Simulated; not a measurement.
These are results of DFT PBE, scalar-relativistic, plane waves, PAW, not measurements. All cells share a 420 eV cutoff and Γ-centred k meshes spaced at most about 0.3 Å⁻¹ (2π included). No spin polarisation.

These are static total energies at zero pressure.

Compare these two cells of Li4SiN2, each relaxed at this level.

A.

```yaml
crystal:
  lattice:
    - [1.79921, 1.03877, 6.17684]
    - [-1.79921, 1.03877, 6.17684]
    - [0.00000, -2.07755, 6.17684]
  atoms:
    - { symbol: Li, position: [0.20280, 0.20280, 0.20280] }
    - { symbol: Li, position: [0.40939, 0.40939, 0.40939] }
    - { symbol: Li, position: [0.79721, 0.79721, 0.79721] }
    - { symbol: Li, position: [0.59061, 0.59061, 0.59061] }
    - { symbol: Si, position: [0.00000, 0.00000, 0.00000] }
    - { symbol: N, position: [0.09393, 0.09393, 0.09393] }
    - { symbol: N, position: [0.90607, 0.90607, 0.90607] }
```

B.

```yaml
crystal:
  lattice:
    - [5.05543, -1.74260, 0.00000]
    - [5.05543, 1.74260, 0.00000]
    - [-2.63852, 0.00000, 4.85260]
  atoms:
    - { symbol: Li, position: [0.74595, 0.74595, 0.36205] }
    - { symbol: Li, position: [0.25765, 0.25765, 0.64351] }
    - { symbol: Li, position: [0.14010, 0.14010, 0.94003] }
    - { symbol: Li, position: [0.85059, 0.85059, 0.06964] }
    - { symbol: Si, position: [0.51204, 0.51204, 0.41970] }
    - { symbol: N, position: [0.32797, 0.32797, 0.33785] }
    - { symbol: N, position: [0.67085, 0.67085, 0.72723] }
```

Problem. Which is lower in energy, and by how much?

Solution. B is lower, by 74 meV/atom. A has space group R-3m (No. 166), 9.9 Å³/atom and a gap of 0.24 eV on its mesh; B has space group Cm (No. 8), 12.2 Å³/atom and a gap of 0.13 eV. Counting Li or Si atoms around N (for each partner element, those within 1.25 times its shortest distance or 1.15 times the sum of covalent radii, where it is the nearest in units of that sum or under 1.3; a slash parts the counts of unlike sites), A has N 8 and B has N 6/7. The lower one is the more open, so pressure narrows the difference. In A, Li on its first site is surrounded by 1 N at 2.02 Å, 3 N at 2.19 Å, 3 Li at 2.31 Å and 3 Li at 2.47 Å; around Si lie 2 N at 1.74 Å and 6 Li at 2.51 Å; around N lie 1 Si at 1.74 Å and 7 Li at 2.02–2.19 Å; 1 more site not described. In B, Li on its first site has 2 N at 1.96 Å, 3 Li at 2.30–2.32 Å, 1 N at 2.47 Å, 1 Si at 2.53 Å and 2 Li at 2.69 Å; Si is surrounded by 2 N at 1.69 Å and 3 Li at 2.53 Å; around N on its first site lie 1 Si at 1.69 Å, 2 Li at 1.96 Å, 2 Li at 2.11–2.12 Å and 2 Li at 2.37 Å; 4 more sites not described. Origin: A, invented; B, invented, then shaken at random and relaxed again. The lowest form computed isn't among them: it has space group Cm (No. 8), 13.1 Å³/atom and lies 58 meV/atom below the best shown.

Kohn–Sham gaps at this level usually fall short of measured ones. Cells relaxed within their symmetry can be saddle points. Some types were kept out of the candidates beforehand, so the set may lack a known form.
